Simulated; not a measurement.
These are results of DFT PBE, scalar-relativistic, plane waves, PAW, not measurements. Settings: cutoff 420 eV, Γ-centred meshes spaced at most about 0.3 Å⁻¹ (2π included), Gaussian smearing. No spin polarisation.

Temperature and zero-point effects are left out.

**Question.** Order these relaxed structures of ScAl2N3 by energy, lowest first, with the energy over the lowest of them.
A.

Space group I4/mmm (No. 139). a = 3.031 Å, b = 3.031 Å, c = 12.561 Å, α = 90.00°, β = 90.00°, γ = 90.00°
```
atom  site  symmetry       x       y       z
  Sc    2a     4/mmm  0.0000  0.0000  0.0000
  Al    4e       4mm  0.5000  0.5000  0.1701
   N    4e       4mm  0.5000  0.5000  0.3264
   N    2b     4/mmm  0.5000  0.5000  0.0000
```

B.

Space group P-3m1 (No. 164). a = 2.996 Å, b = 2.996 Å, c = 7.307 Å, α = 90.00°, β = 90.00°, γ = 120.00°
```csv
atom,site,symmetry,x,y,z
Sc,1a,-3m.,0.0000,0.0000,0.0000
Al,2d,3m.,0.6667,0.3333,0.3395
N,2d,3m.,0.3333,0.6667,0.1840
N,1b,-3m.,0.0000,0.0000,0.5000
```

**Answer.** B (0 meV/atom), A (41 meV/atom). Counting N atoms around Al and Sc (those within 1.25 times the shortest such distance or 1.15 times the sum of covalent radii): B has Sc 6, Al 6; A has Sc 6, Al 6. Both come from invented guesses. Shaken at random and relaxed again, B came back. The lowest form computed isn't among them: it has Sc and Al ordered on wurtzite sites, space group Cmc2_1 (No. 36), 11.7 Å³/atom and lies 88 meV/atom below the best shown.

Cells without such a test can be saddle points. Some candidate types were left out of the draw beforehand, so a known form may be missing.
